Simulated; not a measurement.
**Trial structures of SnB2Se4**

SnB2Se4 was placed in 7 structures, borrowed from other compounds or built from prototypes, and relaxed with PBEsol and then r2SCAN+rVV10 in a plane-wave code, symmetry kept. Energies are static, from a final single point; gaps are the least over its mesh and special points. No spin polarisation and no zero-point or thermal terms; whether a cell exists isn't addressed.

| start | ends in | volume (Å³/atom) | energy, r2SCAN+rVV10 (meV/atom) | gap, r2SCAN+rVV10 (eV) | shaken (PBEsol) |
| --- | --- | --- | --- | --- | --- |
| ZnIn2Se4 type (No. 121) | I-42m | 22.89 | 257 | 0.29 | falls 89 meV |
| SrAl2Te4 type (No. 97) | I422 | 21.17 | 0 | 2.02 | returns (7 atoms) |
| CdGa2S4 type (No. 82) | I-4 | 21.30 | 56 | 1.46 | returns (7 atoms) |
| MgIn2Se4 type (No. 166) | R-3m | 19.45 | 236 | metal | returns (7 atoms) |
| MnAl2Te4 type (No. 121) | I-42m | 22.90 | 257 | 0.29 | falls 89 meV |
| TiCr2S4 type (No. 12) | C2/m | 22.21 | 242 | metal | returns (7 atoms) |
| CaY2Te4 type (No. 10) | P2/m | 22.00 | 621 | metal | falls 453 meV |

Energies count from the lowest cell; the last column tells what a randomly displaced small cell does when relaxed without symmetry, which tests only the distortions that fit it.

Of the symmetric cells the lowest is the one started from SrAl2Te4 type (No. 97), which ends in I422 (No. 97), 56 meV an atom below the next (CdGa2S4 type (No. 82)). Other structures, not tried here, could lie lower.

The start from MnAl2Te4 type (No. 121) relaxes into the same structure as ZnIn2Se4 type (No. 121). The cells shaken are PBEsol's, whose volumes can differ from those tabled by ten per cent. The falls are PBEsol's, in meV an atom on the shaken cell's own mesh; a cell that falls isn't a minimum, and its place in the table may change once it distorts.

The cells in order of energy (the first three):
- SrAl2Te4 type (No. 97): I422, 21.17 Å³ an atom. Around Sn lie 8 Se at 3.12 Å; around B lie 4 Se at 2.07 Å; around Se lie 2 B at 2.07 Å and 2 Sn at 3.12 Å.
- CdGa2S4 type (No. 82): I-4, 21.30 Å³ an atom. Sn has 8 Se at 2.92–3.26 Å; B has 4 Se at 2.10 Å; B has 4 Se at 2.07 Å; Se has 2 B at 2.07–2.10 Å and 2 Sn at 2.92–3.26 Å.
- MgIn2Se4 type (No. 166): R-3m, 19.45 Å³ an atom. Sn is surrounded by 6 Se at 3.07 Å; B is surrounded by 4 Se at 1.97–2.14 Å; Se is surrounded by 3 B at 2.14 Å; Se is surrounded by 1 B at 1.97 Å and 3 Sn at 3.07 Å.

The lowest symmetric cell:
```
CELL_PARAMETERS angstrom
-3.67543 3.67543 2.74205
3.67543 -3.67543 2.74205
3.67543 3.67543 -2.74205
ATOMIC_POSITIONS crystal
Sn 0.00000 0.00000 0.00000
B 0.00000 0.50000 0.50000
B 0.50000 0.00000 0.50000
Se 0.10097 0.89903 0.50000
Se 0.60097 0.10097 0.20193
Se 0.89903 0.39903 0.79807
Se 0.39903 0.60097 0.50000
```

Spin-orbit coupling is left out, which matters wherever the heavy atoms make up the band edges.

Wall-clock times with 7 atoms in the input: r2SCAN+rVV10 single point (7 runs), 16 to 45 s each; PBEsol relaxation (14 runs), 20 s to 7.8 min each; r2SCAN+rVV10 relaxation (7 runs), 54 s to 3.3 min each. They ran on 4 threads of Arm Neoverse V1 or Arm Neoverse V2. Launch command: `dft run input.yaml --threads 4 --pin off --max-ram 4608MiB --backend cpu --events-out ev --progress --plain --runs-dir out`. Each time covers all that its run computed. The hosts were shared with other jobs. The program was a development build.
